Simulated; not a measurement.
# LuSb (rocksalt): other levels of theory at one geometry

One table from this session's results is given with a row withheld; the runs are named, their logs left out.

Computed with an electronic-structure code (DFT at several levels, plane waves, PAW, unless a step's input says otherwise).

2 further runs of the same task are left out: 2 set aside as unsound or not needed.

## The structure to begin with

The structure is cubic, space group Fm-3m (No. 225). Conventional cell: a = 6.090 Å, b = 6.090 Å, c = 6.090 Å, α = 90.00°, β = 90.00°, γ = 90.00°. Lu (site symmetry m-3m) has 6 Sb at 3.04 Å as nearest neighbours. Sb (site symmetry m-3m) has 6 Lu at 3.04 Å as nearest neighbours.

As a file:

```cif
data_structure
_symmetry_space_group_name_H-M 'Fm-3m'
_symmetry_Int_Tables_number 225
_cell_length_a 6.0900
_cell_length_b 6.0900
_cell_length_c 6.0900
_cell_angle_alpha 90.000
_cell_angle_beta 90.000
_cell_angle_gamma 90.000
_cell_volume 225.87
loop_
_atom_site_label
_atom_site_type_symbol
_atom_site_symmetry_multiplicity
_atom_site_Wyckoff_symbol
_atom_site_fract_x
_atom_site_fract_y
_atom_site_fract_z
_atom_site_occupancy
Lu1 Lu 4 b 0.50000 0.00000 0.00000 1
Sb1 Sb 4 a 0.00000 0.00000 0.00000 1
```

An earlier run at PBE left this cell at 28.233 Å³/atom and 0.00 GPa (10×10×10 mesh), a metal on this mesh.

Levels to run: PBE+SOC; r²SCAN; PBEsol; LDA. Hardware: 2 threads of Arm Neoverse N1, shared host.

The first run:

input.yaml reads:

```yaml
crystal:
  lattice:
    - [0.0, 3.0449949675, 3.0449949675]
    - [3.0449949675, 0.0, 3.0449949675]
    - [3.0449949675, 3.0449949675, 0.0]
  atoms:
    - { symbol: Lu, position: [0.5, 0.5, 0.5] }
    - { symbol: Sb, position: [0.0, 0.0, 0.0] }
basis:
  ecutwfc: 420
  ecutrho_ratio: 4
kpoints:
  mp_grid: { grid: [10, 10, 10] }
hamiltonian:
  xc: pbe
scf:
  occupations: { method: gaussian, width: 0.05 }
output:
  forces: true
  stress: true
  eigenvalues: true
  populations: true
  hubbard: { sites: [{ species: Lu, l: f }] }
  dos: { projected: true, de: 0.02 }
  write_density: true
  write_potential: true
  elf: true
  volumetric_format: npy
magnetization:
  noncollinear: true
  spin_orbit: true
```

Launch:

```
$ dft run input.yaml --threads 2 --pin off --max-ram 2662MiB --backend cpu --events-out ev --progress --plain --runs-dir out
```

Among the steps run: PBE+SOC; r²SCAN; PBEsol; LDA.

One of the session's tables, all rows but one given; the rest of the session is left out.

```
  level  pressure (GPa)
    PBE             0.0
    LDA            -5.1
 PBEsol               ?
PBE+SOC            -0.2
 r²SCAN            -0.4
```

Q: Estimate the row for PBEsol from the others.

As computed: pressure (GPa): -3.0. In the column «pressure (GPa)» it lies between LDA (-5.1) and r²SCAN (-0.4).

The pressure runs from -5.1 GPa (LDA) to 0.0 GPa (PBE); a negative pressure means that level wants a smaller cell, a positive one a larger cell. Total energies of different levels have different zeros and can't be compared.

Wall-clock times with 2 atoms in the input: PBEsol single point, 4.5 s; LDA single point, 4.9 s; r2SCAN single point, 14 s; PBE single point, 22 s; PBE single point with spin-orbit coupling, 40 s. They ran on 2 threads of Arm Neoverse N1. The times give a sense of scale, and aren't a controlled comparison. The machines were shared, so the times are rough. The program was a development build.
